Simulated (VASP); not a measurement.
# VASP 6.6.1 run: AlAs

INCAR

```
EDIFF = 1E-7
ISMEAR = -1
NELM = 68
ENCUT = 520
IBRION = -1
LCHARG = .FALSE.
LWAVE = .FALSE.
NSW = 0
PREC = Accurate
LASPH = .FALSE.
LREAL = .FALSE.
NBANDS = 11
SIGMA = 0.02
GGA = RP
ISIF = 2
```

KPOINTS

```
KPOINTS created by Atomic Simulation Environment
0
Gamma
8 8 8
0 0 0
```

POSCAR

```
Al As
 1.0000000000000000
     0.0000000000000000    2.8389246376999999    2.8957031303999998
     2.8389246376999999    0.0000000000000000    2.8957031303999998
     2.8389246376999999    2.8389246376999999    0.0000000000000000
 Al  As
   1   1
Cartesian
  0.0000000000000000  0.0000000000000000  0.0000000000000000
  1.4194623188499997  1.4194623188499997  1.4478515651999997
```

The recommended PBE PAW datasets give the neutral cell 8 valence electrons.

Command

```
mpirun -np 1 vasp_std
```

Question: How does this run end, and what does it give?

Answer: It converged. Results: gap between bands v and c on the k mesh 1.50 eV; least direct gap on the k mesh 1.93 eV; pressure 2.1 GPa. Band v is the last that the valence electrons fill when counted band by band, and c is the next.

OSZICAR

```
N       E                     dE             d eps       ncg     rms          rms(c)
DAV:   1     0.148623242032E+02    0.14862E+02   -0.29579E+03  1298   0.542E+02
DAV:   2    -0.800204980261E+01   -0.22864E+02   -0.21943E+02  1652   0.880E+01
DAV:   3    -0.897222084694E+01   -0.97017E+00   -0.96854E+00  1646   0.181E+01
DAV:   4    -0.897956721376E+01   -0.73464E-02   -0.73459E-02  1521   0.187E+00
DAV:   5    -0.897970813168E+01   -0.14092E-03   -0.14092E-03  1624   0.254E-01    0.341E+00
DAV:   6    -0.882251346452E+01    0.15719E+00   -0.30597E-01  1421   0.201E+00    0.198E+00
DAV:   7    -0.880435945680E+01    0.18154E-01   -0.15982E-01  1511   0.161E+00    0.700E-01
DAV:   8    -0.880815532979E+01   -0.37959E-02   -0.13428E-02  1424   0.561E-01    0.134E-01
DAV:   9    -0.880842193758E+01   -0.26661E-03   -0.41032E-04  1618   0.119E-01    0.843E-02
DAV:  10    -0.880877974697E+01   -0.35781E-03   -0.71760E-04  1423   0.141E-01    0.201E-02
DAV:  11    -0.880878393461E+01   -0.41876E-05   -0.48132E-05  1608   0.281E-02    0.101E-02
DAV:  12    -0.880878636538E+01   -0.24308E-05   -0.56106E-06  1454   0.136E-02    0.520E-03
DAV:  13    -0.880878671273E+01   -0.34736E-06   -0.24929E-06  1559   0.753E-03    0.258E-03
DAV:  14    -0.880878674258E+01   -0.29845E-07   -0.92948E-08  1454   0.172E-03
   1 F= -.88087867E+01 E0= -.88087867E+01  d E =-.461835E-11
```

On sound settings PBE gives a gap of 1.42 eV on its mesh and a pressure of 0.6 GPa for the intended cell.

Time and hardware: the VASP run behind this (2 atoms in its input) needed 22 s of wall time on one MPI rank of Intel Xeon Platinum 8488C. The host was shared, so the time is rough.
